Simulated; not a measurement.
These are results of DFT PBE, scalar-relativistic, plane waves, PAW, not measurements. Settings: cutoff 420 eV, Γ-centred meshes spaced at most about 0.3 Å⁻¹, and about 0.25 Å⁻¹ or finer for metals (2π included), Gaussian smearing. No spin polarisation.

These are static total energies at zero pressure.

Question: Order these relaxed structures of La₂SbAs₃ by energy, lowest first, with the energy over the lowest of them.
A.

```
La Sb As
1.0
     4.74212    0.00000    0.00000
    -2.37106    4.10680    0.00000
     0.00000    0.00000    8.50764
La Sb As
2 1 3
Direct
  0.33333 0.66667 0.21861
  0.66667 0.33333 0.78139
  0.00000 0.00000 0.00000
  0.00000 0.00000 0.50000
  0.66667 0.33333 0.42204
  0.33333 0.66667 0.57796
```

B.

```
La Sb As
1.0
     3.96985    0.00000    0.00000
     0.00000    3.96985    0.00000
     0.00000    0.00000    9.67948
La Sb As
2 1 3
Direct
  0.50000 0.50000 0.31947
  0.50000 0.50000 0.68053
  0.50000 0.50000 0.00000
  0.00000 0.00000 0.82274
  0.00000 0.00000 0.17726
  0.00000 0.00000 0.50000
```

C.

```
La Sb As
1.0
     5.98212    0.00000    0.00000
    -2.99106    5.18067    0.00000
     0.00000    0.00000    5.16864
La Sb As
2 1 3
Direct
  0.33333 0.66667 0.00000
  0.66667 0.33333 0.00000
  0.00000 0.00000 0.00000
  0.50000 0.00000 0.50000
  0.50000 0.50000 0.50000
  0.00000 0.50000 0.50000
```

Answer: A (0 meV/atom), B (13 meV/atom), C (95 meV/atom). Forms: A P-3m1; B P4/mmm; C P6/mmm. All come from invented guesses. The lowest form computed isn't among them: it has space group P-6m2 (No. 187), 26.3 Å³/atom and lies 14 meV/atom below the best shown.

The k mesh leaves some 4 meV/atom of noise in the energy of each metallic cell. Spin–orbit coupling, which can matter for Sb, is left out. Cells relaxed within their symmetry can be saddle points. Some structure types and database cells were kept out of the candidates from the start, so a known form may be missing.
